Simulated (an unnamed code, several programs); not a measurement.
NaTlTe₂, ordered on the zincblende lattice (R3m) with 4 atoms a cell, relaxed with PBE in the unnamed code (plane waves, PAW): the symmetry is R3m (No. 160, trigonal); conventional cell a = 4.857 Å, c = 24.745 Å, 42.12 Å³ an atom. Na has 4 Te at 2.97–3.25 Å; Tl has 4 Te at 2.77–3.06 Å; Te has 1 Tl at 2.77 Å and 3 Na at 2.97 Å; Te has 3 Tl at 3.06 Å and 1 Na at 3.25 Å. The cell was then scaled with its shape and fractional coordinates held, which makes it stiffer than a relaxed compression. These are computed values for a spin-unpolarised cell that may be hypothetical; none is a measurement.

```
V (Å³/atom)  E (meV/atom)
     39.594         10.77
     40.858          2.47
     42.122          0.00
     44.649          8.84
```

Question: Pass a cubic E = c₀ + c₁u + c₂u² + c₃u³, with u = V − 41.806 Å³, through these points.

Answer: c₀ = 0.12, c₁ = -0.885, c₂ = 1.607, c₃ = -0.0764 (meV and Å³).

Question: Where is the minimum, and what bulk modulus follows?

Answer: dE/du = 0 at u = +0.281, so V₀ = 42.09 Å³. B = V₀ d²E/dV² = 42.09 × (2c₂ + 6c₃u) = 42.09 × 3.086 = 130 meV/Å³, and 1 meV/Å³ is 0.16022 GPa: 21 GPa. A third-order Birch-Murnaghan fit to all five points gives 42.09 Å³ and 21 GPa.

Question: Predict the energy and the pressure at the withheld volume, 43.385 Å³.

Answer: With u = +1.579: E ≈ 2.43 meV and P = −dE/dV ≈ -0.58 GPa. The run gives 2.39 meV and, from its stress, -0.58 GPa.

Timing: 5 of the runs behind this (PBE single point; inputs of 4 atoms) took 5.4 to 6 s of wall time each (median 5.7 s), on 2 threads of Arm Neoverse V2. Launch command: `dft run input.yaml --threads 2 --pin off --max-ram 2764MiB --backend cpu --events-out ev --progress --plain --runs-dir out`. The hosts were shared with other jobs. The unnamed code was a development build.
